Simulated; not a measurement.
Trial structure of SnSe₃, not yet relaxed:

```cif
data_structure
_symmetry_space_group_name_H-M 'P 1'
_symmetry_Int_Tables_number 1
_cell_length_a 4.1386
_cell_length_b 4.1386
_cell_length_c 7.9326
_cell_angle_alpha 90.000
_cell_angle_beta 90.000
_cell_angle_gamma 120.000
_cell_volume 117.67
loop_
_atom_site_label
_atom_site_type_symbol
_atom_site_fract_x
_atom_site_fract_y
_atom_site_fract_z
_atom_site_occupancy
Sn1 Sn 0.00000 0.00000 0.00000 1
Se1 Se 0.00000 0.00000 0.71646 1
Se2 Se 0.00000 0.00000 0.28354 1
Se3 Se 0.00000 0.00000 0.50000 1
```

Computed with DFT PBE, scalar-relativistic, plane waves, PAW. Settings: cutoff 420 eV, Γ-centred mesh 6×6×2 on the computed 4-atom cell, Gaussian smearing of 0.10 eV; no spin polarisation.

Energies over the elements count from the elements' standard structures at the same level, with no fitted energy shifts. The references include grey tin.

Question: Estimate its pressure, forces and energy as it stands.

Answer: The pressure is 64.4 GPa (the mean over three directions, positive in compression), the largest force is 25.92 eV/Å, and the energy is +4.43 eV/atom against the elements. The shortest distance is 1.72 Å, so close that the PAW spheres overlap strongly and these values are rough.

Question: How much does it gain on relaxing, and where does it end?

Answer: Relaxing gains about 4.1 eV/atom (the start's value is from the coarse mesh, so the gain is rough) in 28 ionic steps and ends at +0.28 eV/atom on the finer mesh. The symmetry stays P6/mmm (No. 191). The volume per atom shrinks by 17.0 %, from 29.4 to 24.4 Å³. The shortest distance goes from 1.72 Å (Se–Se) to 2.53 Å (Se–Se). The ratio c/a of the conventional cell changes by a factor of 1.75. Conventional cell: a = 3.225 Å, c = 10.843 Å. Sn is surrounded by 2 Se at 2.89 Å and 6 Sn at 3.22 Å; Se on a site of symmetry 6mm is surrounded by 1 Se at 2.53 Å, 1 Sn at 2.89 Å and 6 Se at 3.22 Å; around Se on a site of symmetry 6/mmm lie 2 Se at 2.53 Å.

The last run used an 18×18×4 mesh (in the run's order of axes) for its 4-atom cell and Gaussian smearing of 0.10 eV. The reference form of Se is held partly by dispersion forces, which this level lacks. The relaxation can't lower the symmetry of the start. A structure relaxed within its symmetry needn't be a true minimum. Another cell of SnSe3 relaxed alike, in I4/mmm, lies 226 meV/atom lower, so this cell isn't the stable form at this level.

Wall time of the runs with 4 atoms in the input, where recorded: PBE single point, 4.6 s; PBE cell relaxation (3 runs), 90 s to 9.2 min each. They ran on one thread of Arm Neoverse V1. Launch command: `dft run input.yaml --threads 1 --pin off --max-ram 2560MiB --backend cpu --events-out ev --progress --plain --runs-dir out`. This isn't a like-for-like benchmark. The hosts were shared, so the times are rough. The program was a development build.
